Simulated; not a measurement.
Method: DFT PBE, scalar-relativistic, plane waves, PAW. Cutoff 420 eV, Γ-centred meshes of about 0.25 Å⁻¹ or finer for metals and 0.3 Å⁻¹ for insulators (2π included), Gaussian smearing. No spin polarisation.

Relaxed structures of B6N, with energies over the first row. Coordination counts B atoms around N (those within 1.25 times the shortest such distance or 1.15 times the sum of covalent radii).

```json
{"#": "1", "form": "R-3m", "sites": "B 18h, 18h; N 6c", "V (Å³/atom)": "7.5", "coordination": "N 3", "ΔE (meV/atom)": "0"}
{"#": "2", "form": "P6/mmm", "sites": "B 2e, 4h; N 1a", "V (Å³/atom)": "7.2", "coordination": "N 2", "ΔE (meV/atom)": "568"}
```

A further structure, relaxed alike:

Space group P-1 (No. 2). a = 3.263 Å, b = 4.405 Å, c = 5.015 Å, α = 104.37°, β = 101.06°, γ = 98.25°
```tsv
atom	site	symmetry	x	y	z
B	2i	1	0.3967	0.4093	0.2112
B	2i	1	0.1738	0.6507	0.9752
B	1d	-1	0.5000	0.0000	0.0000
B	1a	-1	0.0000	0.0000	0.0000
N	1h	-1	0.5000	0.5000	0.5000
```

Question: Where does it fall in the ranking, and at what energy?

Answer: It is the highest, 630 meV/atom above row 1, with space group P-1 (No. 2) and 9.6 Å³/atom. Counting B atoms around N, this cell has N 2 and row 1 has N 3. This cell holds B–B nets (shortest 1.63 Å); row 1 holds B–B bonds in all directions (shortest 1.69 Å). B on a site of symmetry 1 is surrounded by 1 N at 1.36 Å and 5 B at 1.84–1.98 Å; B on a second site of symmetry 1 has 3 B at 1.70–1.72 Å and 3 B at 1.84–1.89 Å; around B on a site of symmetry -1 lie 4 B at 1.63–1.70 Å and 2 B at 1.96 Å; N is surrounded by 2 B at 1.36 Å; 1 more site not described.

Trial moments fell under 0.15 μB along the way in R-3m, P6/mmm and P-1; another start might hold them. With atoms moved at random, row 1 came back. Row 2 and the further cell had no clear such test and can be saddle points.

Wall-clock times, where recorded: PBE single point (6 runs, 7 to 14 atoms), 13 to 67 s each on one thread; PBE cell relaxation (3 runs, 7 to 14 atoms), 68 s to 6 min each on one thread; PBE phonon run, 16 min on 3 threads. They ran on Intel Xeon at 2.5 GHz (Skylake/Cascade Lake). Launch command of the longest: `dft run input.yaml --threads 3 --pin off --max-ram 7680MiB --backend cpu --events-out ev --progress --plain --runs-dir out`. The times give a sense of scale, and aren't a controlled comparison. The hosts were shared, and the program was a development build.
